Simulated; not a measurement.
An input:

```yaml
crystal:
  lattice:
    - [2.3324620846, 0.0, 0.0]
    - [0.0, 2.3324620846, 0.0]
    - [0.0, 0.0, 2.3324620846]
  atoms:
    - { symbol: Mn, position: [0.0, 0.0, 0.0] }
hamiltonian:
  xc: blyp
  pseudopotentials:
    kind: paw
    paw:
      Mn: "pseudopotentials/Mn.paw"
basis:
  ecutwfc: 420
  fft_grid_basis: typed
kpoints:
  mp_grid: { grid: [13, 13, 13], shift: [0, 0, 0] }
magnetization:
  spin_polarized: false
scf:
  occupations: { method: fermi_dirac, width: 0.1 }
relax:
  max_steps: 60
  f_tol: 0.01
  cell: {}
```

and its output:

```
Engine: dft, x86_64-unknown-linux-gnu
Pseudopotentials: kind: paw
Pseudopotential: Mn, paw, valence charge 15, recommended cutoff 420 eV (normal) 
Functional definition: BLYP
  parameter beta = 0.0042
  parameter a = 0.04918
  parameter b = 0.132
  parameter c = 0.2533
  parameter d = 0.349
  exchange = b88_x(beta = beta)
  correlation = lyp_c(a = a, b = b, c = c, d = d)
Crystal: 1 atoms, lattice volume = 12.689 Å³
Basis set: ecut = 420 eV, 251 PW (Γ), exchange–correlation on 32×32×32 points (8 copies of the dense FFT grid, shifted against one another)
Bands: 12, of which v1, the nominal top of the filled ones, is band 8 counted from 1 (7 counted from 0)
Symmetry: 48 space group operations
Space group: Pm-3m (ITA 221), of the structure as read, at distance tolerance 2.3e-5 Å
k-points: 84 of 2197
Non-local potential: Mn, projectors of the file, l = 0: 3, l = 1: 2, l = 2: 3, l = 3: 1
PAW form: soft (Blöchl's): semilocal exchange-correlation on the pseudo side does not see the compensation charge
PAW frozen core: Mn, regenerated for the run's functional, and the local potential with it (the file was generated under x = pbe(κ = 0.804, μ = 0.2195149727645171), c = pbe(β = 0.06672455060314922))
PAW one-centre angular grid: Mn, 590 points (default); XC on 64 Gauss nodes
Initial density: superposition of atomic densities (neutral atoms: chi_scale 0, normalization atom), corrected by the library's trained network
Initial wavefunctions: pseudopotential atomic-orbital guess
Functional: x = b88, c = lyp
SCF iter   1: F=—  HF=-3905.340040 eV  |F-HF|=—  |Δ(HF+E_count)|=         —  Δρ=2.45e-2  dr2=6.51e-2  ethr=1.77e-3  ⟨swp⟩=4.1  Hψ=4827  notcnv=0
SCF iter   2: F=—  HF=-3905.330835 eV  |F-HF|=—  |Δ(HF+E_count)|=   9.21e-3  Δρ=1.39e-2  dr2=2.34e-2  ethr=4.34e-4  ⟨swp⟩=2.0  Hψ=1955  notcnv=0
SCF iter   3: F=—  HF=-3905.325623 eV  |F-HF|=—  |Δ(HF+E_count)|=   5.21e-3  Δρ=1.39e-3  dr2=2.45e-4  ethr=1.56e-4  ⟨swp⟩=2.2  Hψ=1412  notcnv=0
SCF iter   4: F=—  HF=-3905.325605 eV  |F-HF|=—  |Δ(HF+E_count)|=   1.74e-5  Δρ=2.90e-4  dr2=5.75e-6  ethr=1.63e-6  ⟨swp⟩=2.2  Hψ=1333  notcnv=0
SCF iter   5: F=—  HF=-3905.325647 eV  |F-HF|=—  |Δ(HF+E_count)|=   4.17e-5  Δρ=5.35e-5  dr2=2.41e-7  ethr=3.84e-8  ⟨swp⟩=2.0  Hψ=1357  notcnv=0
...
relax step   4: F+E_penalty+E_count = -3905.32942804 eV  Δ(F+E_penalty+E_count) = +1.632e-7 eV  max|allowed force component| = 0.000e0 eV/Å  Δτ_max = 0.0000 Å  P = -0.001 GPa  Ω = 12.404 Å³  energy of the carried Pulay correction = +6.771e-5 eV  (6 SCF iters, dr2 threshold 1.09e-8 eV, accepted)
Initial wavefunctions: pseudopotential atomic-orbital guess (no wavefunctions were taken with the density)
iter 1 solved again at ethr=1.89e-10 eV; its pass at ethr=3.10e-3 eV (dr2=2.83e-8 eV) is discarded
SCF iter   1: F=—  HF=-3905.329320 eV  |F-HF|=—  |Δ(HF+E_count)|=         —  Δρ=1.86e-5  dr2=9.55e-9  ethr=1.89e-10  ⟨swp⟩=4.2  Hψ=8475  notcnv=0
SCF iter   2: F=—  HF=-3905.329369 eV  |F-HF|=—  |Δ(HF+E_count)|=   4.93e-5  Δρ=1.31e-5  dr2=7.63e-9  ethr=6.37e-11  ⟨swp⟩=2.1  Hψ=1576  notcnv=0
SCF iter   3: F=—  HF=-3905.329369 eV  |F-HF|=—  |Δ(HF+E_count)|=   9.26e-9  Δρ=5.97e-6  dr2=2.91e-9  ethr=5.09e-11  ⟨swp⟩=2.0  Hψ=1286  notcnv=0
SCF iter   4: F=—  HF=-3905.329369 eV  |F-HF|=—  |Δ(HF+E_count)|=  5.93e-10  Δρ=1.04e-6  dr2=9.19e-11  ethr=1.94e-11  ⟨swp⟩=2.3  Hψ=1254  notcnv=0
iter 5 did not close the SCF: its close was put off for the readings that it lacked (scf_convergence_deferred on its scf_iter line)
SCF iter   5: F=-3905.329369 eV  HF=-3905.329369 eV  |F-HF|=3.18e-12  |Δ(HF+E_count)|=  1.86e-11  Δρ=1.60e-7  dr2=6.75e-13  ethr=1.00e-12  ⟨swp⟩=1.6  Hψ=1175  notcnv=0
SCF iter   6: F=-3905.329369 eV  HF=-3905.329369 eV  |F-HF|=4.55e-13  |Δ(HF+E_count)|=  3.64e-12  Δρ=1.89e-8  dr2=1.65e-14  ethr=1.00e-12  ⟨swp⟩=3.6  Hψ=3731  notcnv=0
SCF 5 converged in 6 iterations: F = -3905.329369 eV  dr2 = 1.65e-14
relax step   5: F+E_penalty+E_count = -3905.32936880 eV  Δ(F+E_penalty+E_count) = +5.924e-5 eV  max|allowed force component| = 0.000e0 eV/Å  Δτ_max = 0.0000 Å  P = -0.010 GPa  Ω = 12.404 Å³  stress off target by 1.03e-2 GPa  SCF on the basis re-selected at this cell (its energy is not comparable with the rows above)  (6 SCF iters)
basis re-selected at this cell: Δ(F+E_penalty+E_count) = +5.924e-5 eV, ΔP = -0.009 GPa vs the last step (what re-selecting the basis moved, of the pressure what is left beyond the Pulay correction that the steps carried, after the strain that the cell walked since its last selection, with what the two solves' SCF thresholds leave and, on support functions, any second-order correction that the steps lacked; it is no measure of the basis error at this ecutwfc). This SCF's stress stands 1.03e-2 GPa from its target on what of the cell is left free (relax.cell.stress_tol is 5.00e-2 GPa) and its largest allowed force component is 0.00e0 eV/Å (relax.f_tol is 1.00e-2 eV/Å): within both
SCF converged after 6 iterations
Free energy (F): -3905.329369 eV
Harris-Foulkes:  -3905.329369 eV  (|F-HF|=4.55e-13)
Internal energy: -3905.265185 eV  (E = F + TS)
E sigma→0 (E₀):  -3905.297277 eV
Entropy (-TS):   -0.064184 eV (-64.184 meV/atom)
Fermi energy:    17.884590 eV
--- Per-component energies (eV) ---
  E_band       = -193.116070
  E_kinetic    = 309.305568
  E_local      = -1793.127056  (includes V_loc(G=0)·N_el)
  E_nonlocal   = 239.533093
  E_hartree    = 746.370168
  E_xc         = -112.914796
  E_vxc        = -144.233239  (∫ρ·V_xc dr)
  E_paw        = -1308.860762  (= ΣΔE_a)
  E_vpaw       = -297.334767  (= ΣTr[D̂ρ^β])
  E_aug_tail   = -0.000011  (compensation charges beyond the density's cutoff)
  E_ewald      = -1985.583772
  E_core_change = 0.012382  (= ΣΔE_core)
  E_smearing   = -0.064184  (= −TS)
  E_closure    = 0.000000  (closes the sum)
  Σ components = -3905.329369   (vs F -3905.329369, Δ=0.00e0)
--- Forces (eV/Å), atoms counted from 1 ---
  atom   1  Mn     0.00000000    -0.00000000    -0.00000000
  max |Σ_I F_I| component: 4.11e-32 eV/Å
--- Stress (GPa, compression-positive) ---
       -0.010276      -0.000000      -0.000000
       -0.000000      -0.010276       0.000000
       -0.000000       0.000000      -0.010276
  P = ⅓ Tr σ = -0.0103 GPa (-0.103 kbar)
--- Relaxed structure (4 steps of the walk, 4 accepted, 1 SCFs on fresh bases) ---
  F+E_penalty+E_count = -3905.32936880 eV   max|allowed force component| = 0.000e0 eV/Å   (the final SCF, on the basis selected at the relaxed cell)
  cell:  # Å, volume = 12.4040 Å³
    - [2.31484000822192, 2.377319775102994e-33, -6.419766481290786e-35]
    - [2.377319775102994e-33, 2.31484000822192, 0.0]
    - [6.419766481290786e-35, 3.209883240645393e-35, 2.31484000822192]
  atoms:
    - { symbol: Mn, position: [0.0, 0.0, 0.0] }
```

The BLYP relaxation behind this needed 2.6 s (wall time) on 2 threads of Intel Xeon Platinum 8259CL (Skylake/Cascade Lake). The host was shared with other jobs. The program was a development build.
